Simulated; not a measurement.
Computed with an electronic-structure code, DFT PBE, scalar-relativistic, plane waves, PAW. Settings: cutoff 420 eV, Γ-centred meshes spaced at most about 0.3 Å⁻¹ (2π included), Gaussian smearing. No spin polarisation.

These are static total energies at zero pressure.

Two forms of Sn3GeTe4 were relaxed alike.

A.

```yaml
crystal:
  lattice:
    - [4.46918, 2.58028, 3.74867]
    - [-4.46918, 2.58028, 3.74867]
    - [0.00000, -5.16057, 3.74867]
  atoms:
    - { symbol: Sn, position: [0.50418, 0.00473, 0.00473] }
    - { symbol: Sn, position: [0.00473, 0.50418, 0.00473] }
    - { symbol: Sn, position: [0.00473, 0.00473, 0.50418] }
    - { symbol: Ge, position: [0.48203, 0.48203, 0.48203] }
    - { symbol: Te, position: [0.03487, 0.51702, 0.51702] }
    - { symbol: Te, position: [0.51702, 0.03487, 0.51702] }
    - { symbol: Te, position: [0.51702, 0.51702, 0.03487] }
    - { symbol: Te, position: [0.01940, 0.01940, 0.01940] }
```

B.

```yaml
crystal:
  lattice:
    - [6.32024, 0.00000, 0.00000]
    - [0.00000, 6.32024, 0.00000]
    - [0.00000, 0.00000, 6.32024]
  atoms:
    - { symbol: Sn, position: [0.50000, 0.00000, 0.50000] }
    - { symbol: Sn, position: [0.00000, 0.50000, 0.50000] }
    - { symbol: Sn, position: [0.50000, 0.50000, 0.00000] }
    - { symbol: Ge, position: [0.00000, 0.00000, 0.00000] }
    - { symbol: Te, position: [0.50000, 0.50000, 0.50000] }
    - { symbol: Te, position: [0.00000, 0.50000, 0.00000] }
    - { symbol: Te, position: [0.50000, 0.00000, 0.00000] }
    - { symbol: Te, position: [0.00000, 0.00000, 0.50000] }
```

Question: Which is lower in energy, and by how much?

Answer: A is lower, by 16 meV/atom. The two are nearly one structure: a small distortion parts them. A has Sn and Ge ordered on rock salt sites, space group R3m (No. 160), 32.4 Å³/atom and a gap of 0.22 eV on its mesh; B has Sn and Ge ordered on rock salt sites, space group Pm-3m (No. 221), 31.6 Å³/atom and a gap of 0.19 eV. Counting Te atoms around Ge and Sn (those within 1.25 times the shortest such distance or 1.15 times the sum of covalent radii, 1.27 where that leaves under three; a plus sign parts nearer from farther groups; the shortest distance is added where it exceeds 1.18 times the sum of covalent radii), A has Sn 6, Ge 3+3 and B has Sn 6, Ge 6 from 3.2 Å. In A, Sn is surrounded by 6 Te at 3.09–3.29 Å; around Ge lie 3 Te at 2.86 Å and 3 Te at 3.55 Å; Te on a site of symmetry m is surrounded by 1 Ge at 2.86 Å, 4 Sn at 3.11–3.28 Å and 1 Ge at 3.55 Å; 1 more site not described. In B, Sn is surrounded by 6 Te at 3.16 Å; Ge has 6 Te at 3.16 Å; around Te on a site of symmetry m-3m lie 6 Sn at 3.16 Å; 1 more site not described. Both come from invented guesses.

Spin–orbit coupling, which can matter for Te, is left out. Kohn–Sham gaps at this level usually fall short of measured ones. The missing spin–orbit coupling can work the other way here. Cells relaxed within their symmetry can be saddle points.
